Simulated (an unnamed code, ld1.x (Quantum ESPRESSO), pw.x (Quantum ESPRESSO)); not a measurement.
pw.x on bcc Cs: one setting changed

Potential: PAW, ld1.x (Quantum ESPRESSO) 7.5, PBE; core [Kr] 4d10, reference 5s2 5p6 5d0 6s0.75 6p0.25; waves: 5s (bound): rcut 2.35, rcutus 2.95 bohr; 6s (bound): rcut 2.35, rcutus 2.95 bohr; 5p (bound): rcut 3.60, rcutus 4.20 bohr; 6p (bound): rcut 3.60, rcutus 4.20 bohr; 5d (bound, empty): rcut 3.10, rcutus 4.25 bohr; 5d channel at 0.85 Ry: rcut 3.10, rcutus 4.25 bohr; local part: all-electron potential smoothed inside 3.85 bohr (lloc = -2); core correction: Bessel-smoothed model core inside 2.40 bohr; augmentation: GAUSS, radius 2.00 bohr.

The reference run (k-mesh 8³, cutoffs 40/320 Ry, Fermi–Dirac 0.01 Ry, mixing_beta 0.4, conv_thr 1e-9, no spin) gives -0.01 GPa at 117.154 Å³/atom, where all-electron LAPW gives -0.00 GPa. This run, with its own iteration cap, changes k-mesh points per axis to 1, a wrong or extreme entry chosen on purpose.

```
&control
  calculation='scf', prefix='x', pseudo_dir='./', outdir='./tmp', tstress=.true., disk_io='none'
/
&system
  ibrav=0, nat=1, ntyp=1, ecutwfc=40, ecutrho=320, nbnd=12,
  occupations='smearing', smearing='fd', degauss=0.01
/
&electrons
  conv_thr=1e-09, mixing_beta=0.4, electron_maxstep=70
/
ATOMIC_SPECIES
Cs 1.0 Cs.UPF
CELL_PARAMETERS angstrom
  -3.08247131 3.08247131 3.08247131
  3.08247131 -3.08247131 3.08247131
  3.08247131 3.08247131 -3.08247131
ATOMIC_POSITIONS crystal
Cs 0.0000 0.0000 0.0000
K_POINTS automatic
1 1 1 0 0 0
```

```bash
pw.x < Cs.scf.in > Cs.scf.out
```

How does the run end?

It converges in 17 iterations; the free energy moves by -914.8 meV/atom and the pressure by +0.36 GPa. The result is not a property of the crystal.

```
Message from routine setup:
     using ibrav=0 with symmetry is DISCOURAGED, use correct ibrav instead
     lattice parameter (alat)  =      10.0892  a.u.
     unit-cell volume          =     790.5944 (a.u.)^3
     number of electrons       =         9.00
     number of Kohn-Sham states=           12
     kinetic-energy cutoff     =      40.0000  Ry
     charge density cutoff     =     320.0000  Ry
     scf convergence threshold =      1.0E-09
     Exchange-correlation= SLA  PW   PBX  PBC
     number of k points=     1  Fermi-Dirac smearing, width (Ry)=  0.0100
     iteration #  1     ecut=    40.00 Ry     beta= 0.40
     total energy              =    -415.82857255 Ry
     estimated scf accuracy    <       0.02421605 Ry
     iteration #  2     ecut=    40.00 Ry     beta= 0.40
     total energy              =    -415.82748055 Ry
     estimated scf accuracy    <       0.00315313 Ry
     iteration #  3     ecut=    40.00 Ry     beta= 0.40
     total energy              =    -415.83200101 Ry
     estimated scf accuracy    <       0.00690120 Ry
     iteration #  4     ecut=    40.00 Ry     beta= 0.40
     total energy              =    -415.82933740 Ry
     estimated scf accuracy    <       0.07509350 Ry
     iteration #  5     ecut=    40.00 Ry     beta= 0.40
     total energy              =    -415.83072144 Ry
     estimated scf accuracy    <       0.00097147 Ry
     iteration #  6     ecut=    40.00 Ry     beta= 0.40
     total energy              =    -415.83066912 Ry
     estimated scf accuracy    <       0.00264779 Ry
     [... 5 iterations left out ...]
     iteration # 12     ecut=    40.00 Ry     beta= 0.40
     total energy              =    -415.83075841 Ry
     estimated scf accuracy    <       0.00000330 Ry
     iteration # 13     ecut=    40.00 Ry     beta= 0.40
     total energy              =    -415.83075856 Ry
     estimated scf accuracy    <       0.00000019 Ry
     iteration # 14     ecut=    40.00 Ry     beta= 0.40
     total energy              =    -415.83075857 Ry
     estimated scf accuracy    <       0.00000097 Ry
     iteration # 15     ecut=    40.00 Ry     beta= 0.40
     total energy              =    -415.83075847 Ry
     estimated scf accuracy    <       0.00000302 Ry
     iteration # 16     ecut=    40.00 Ry     beta= 0.40
     total energy              =    -415.83075853 Ry
     estimated scf accuracy    <       0.00000003 Ry
     iteration # 17     ecut=    40.00 Ry     beta= 0.40
     the Fermi energy is    -0.1206 ev
!    total energy              =    -415.83075853 Ry
     estimated scf accuracy    <          6.4E-10 Ry
     smearing contrib. (-TS)   =      -0.01386294 Ry
     The total energy is F=E-TS. E is the sum of the following terms:
     one-electron contribution =     -16.33406801 Ry
     hartree contribution      =      17.57211560 Ry
     xc contribution           =      -8.57739049 Ry
     ewald contribution        =     -25.30270946 Ry
     one-center paw contrib.   =    -383.17484324 Ry
     convergence has been achieved in  17 iterations
          total   stress  (Ry/bohr**3)                   (kbar)     P=        3.54
     Message from routine punch:
     Nothing written, as per user request (disk_io='none')
```

The run took about 16 s on one core of a shared host (Neoverse-V2, 96 threads, 742 GiB, load 50).
